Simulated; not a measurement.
Level of theory: DFT PBE, scalar-relativistic, plane waves, PAW. Settings: cutoff 420 eV, Γ-centred meshes spaced at most about 0.3 Å⁻¹ (2π included), Gaussian smearing. No spin polarisation.

All energies are static (0 K, no zero-point motion).

Question: Which of these relaxed structures of ScAlN2 is the lowest in energy?
A.

```
Sc Al N
1.0
     3.33975    0.00000    0.00000
    -1.66988    2.89231    0.00000
     0.00000    0.00000    5.19674
Sc Al N
1 1 2
Direct
  0.00000 0.00000 0.48856
  0.66667 0.33333 0.00126
  0.66667 0.33333 0.36540
  0.00000 0.00000 0.90478
```

B.

```
Sc Al N
1.0
     3.27768    0.00000    0.00000
     0.00000    3.27768    0.00000
     0.00000    0.00000    4.67976
Sc Al N
1 1 2
Direct
  0.00000 0.00000 0.00000
  0.50000 0.50000 0.50000
  0.50000 0.00000 0.27549
  0.00000 0.50000 0.72451
```

Answer: A. The other, B, lies 43 meV/atom higher. Forms: A P3m1; B P-4m2. Counting N atoms around Al and Sc (those within 1.25 times the shortest such distance or 1.15 times the sum of covalent radii): A has Sc 4, Al 4; B has Sc 4, Al 4. Both come from invented guesses. The lowest form computed isn't among them: it has Sc and Al ordered on rock salt sites, space group R-3m (No. 166), 10.0 Å³/atom and lies 51 meV/atom below the best shown.

Cells relaxed within their symmetry can be saddle points. Some structure types and database cells were kept out of the candidates from the start, so a known form may be missing.
